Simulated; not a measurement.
## MnB: Heisenberg model from the force theorem

Method: DFT PBE, scalar-relativistic, plane waves, PAW.

```
CELL_PARAMETERS angstrom
2.52823 0.00000 0.00000
0.00000 2.52823 0.00000
0.00000 0.00000 2.52823
ATOMIC_POSITIONS crystal
Mn 0.00000 0.00000 0.00000
B 0.50000 0.50000 0.50000
```

| Item | Value |
| --- | --- |
| plane-wave cutoff | 420 eV |
| Γ-centred k-mesh | 16×16×16 |
| occupation rule | Fermi–Dirac smearing, 0.05 eV |
| list of starting moments (μB, in atom order) | 4 0 |
| check for lower electronic states after the SCF | on |

Converged site moments (μB): Mn +0.99, B -0.06. Site moments are spin moments in atom-centred spheres that scale with the neighbour distance. Atoms are counted from 1 in the order above. Couplings come from the magnetic force theorem on a 18×18×18 mesh, for E = −Σ J e·e over ordered pairs of unit vectors, so positive J favours parallel moments. In a metal they are rough on such a mesh.

| atom | partner | distance (Å) | J (meV) | count |
| --- | --- | --- | --- | --- |
| Mn1 | Mn1 | 2.53 | 5.97 | 6 |
| Mn1 | Mn1 | 3.58 | -0.72 | 12 |
| Mn1 | Mn1 | 4.38 | 2.40 | 8 |
| Mn1 | Mn1 | 5.06 | -0.32 | 6 |
| Mn1 | Mn1 | 5.65 | -0.45 | 24 |
| Mn1 | Mn1 | 6.19 | 0.39 | 24 |
| Mn1 | Mn1 | 7.15 | -0.11 | 12 |
| Mn1 | Mn1 | 7.58 | 0.88 | 6 |
| Mn1 | Mn1 | 7.58 | -0.23 | 24 |

What ordering temperature follows from the couplings (all within the mesh's reach), and for which order?

With all couplings within the mesh's reach, farther shells too, the ordering temperature for classical moments is 300 K in mean field, which tends to overestimate it. It belongs to the order with wave vector (0.06, 0.06, 0.06) in units of the cell's reciprocal vectors, which these couplings favour, so the state that was run needn't be the lowest (a margin of a few per cent between wave vectors isn't resolved by couplings this rough).

Cost: 1 run of about 13 core-minutes, on Intel Xeon Processor @ 2.50GHz (Skylake/Cascade Lake) (shared hosts).